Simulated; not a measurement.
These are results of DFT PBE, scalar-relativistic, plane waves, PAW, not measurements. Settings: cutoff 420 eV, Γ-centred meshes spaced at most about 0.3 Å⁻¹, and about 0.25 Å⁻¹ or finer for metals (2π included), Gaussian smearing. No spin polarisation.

Each guess is relaxed in cell and atoms at zero pressure, on a coarse mesh first where it starts far from rest and then on a converged one. The steps can't lower the symmetry of the start, but it can rise. Energies are static (0 K, no zero-point motion).

Two unrelaxed guesses for Sn3Ge2Se5:

A.

```cif
data_structure
_symmetry_space_group_name_H-M 'R-3m:H'
_symmetry_Int_Tables_number 166
_cell_length_a 4.2113
_cell_length_b 4.2113
_cell_length_c 51.5780
_cell_angle_alpha 90.000
_cell_angle_beta 90.000
_cell_angle_gamma 120.000
_cell_volume 792.19
loop_
_atom_site_label
_atom_site_type_symbol
_atom_site_symmetry_multiplicity
_atom_site_Wyckoff_symbol
_atom_site_fract_x
_atom_site_fract_y
_atom_site_fract_z
_atom_site_occupancy
Sn1 Sn 3 a 0.00000 0.00000 0.00000 1
Sn2 Sn 6 c 0.33333 0.66667 0.26667 1
Ge1 Ge 6 c 0.00000 0.00000 0.20000 1
Se1 Se 6 c 0.00000 0.00000 0.30000 1
Se2 Se 6 c 0.66667 0.33333 0.23333 1
Se3 Se 3 b 0.33333 0.66667 0.16667 1
```

B.

```cif
data_structure
_symmetry_space_group_name_H-M 'I4/mmm'
_symmetry_Int_Tables_number 139
_cell_length_a 4.2113
_cell_length_b 4.2113
_cell_length_c 29.7786
_cell_angle_alpha 90.000
_cell_angle_beta 90.000
_cell_angle_gamma 90.000
_cell_volume 528.13
loop_
_atom_site_label
_atom_site_type_symbol
_atom_site_symmetry_multiplicity
_atom_site_Wyckoff_symbol
_atom_site_fract_x
_atom_site_fract_y
_atom_site_fract_z
_atom_site_occupancy
Sn1 Sn 2 a 0.00000 0.00000 0.00000 1
Sn2 Sn 4 e 0.50000 0.50000 0.10000 1
Ge1 Ge 4 e 0.00000 0.00000 0.20000 1
Se1 Se 4 e 0.00000 0.00000 0.10000 1
Se2 Se 4 e 0.50000 0.50000 0.20000 1
Se3 Se 2 b 0.50000 0.50000 0.00000 1
```

Task: Which guess leads to the lower structure, and by how much?

Result: A ends lower, by 11 meV/atom. A: R-3m at 26.4 Å³/atom → R-3m at 25.7 Å³/atom; B: I4/mmm at 26.4 Å³/atom → I4/mmm at 25.9 Å³/atom. Counting Ge or Se atoms around Sn (for each partner element, those within 1.25 times its shortest distance or 1.15 times the sum of covalent radii, where it is the nearest in units of that sum or under 1.3), the end of A and the end of B both have Sn 6. End of A. Conventional cell: a = 4.167 Å, c = 51.312 Å. Sn on a site of symmetry 3m is surrounded by 6 Se at 3.00–3.01 Å; Ge has 6 Se at 2.87–2.88 Å; Se on a site of symmetry 3m has 3 Ge at 2.88 Å and 3 Sn at 3.00 Å; 3 more sites not described. End of B. Conventional cell: a = 4.188 Å, c = 29.584 Å. Sn on a site of symmetry 4/mmm has 6 Se at 2.96–3.06 Å; around Ge lie 1 Se at 2.71 Å and 5 Se at 2.96–2.97 Å; around Se on a site of symmetry 4mm lie 5 Sn at 2.96–3.06 Å and 1 Ge at 2.97 Å; 3 more sites not described.

Ends held by symmetry can be saddle points. For metals, differences of a few meV/atom aren't resolved.
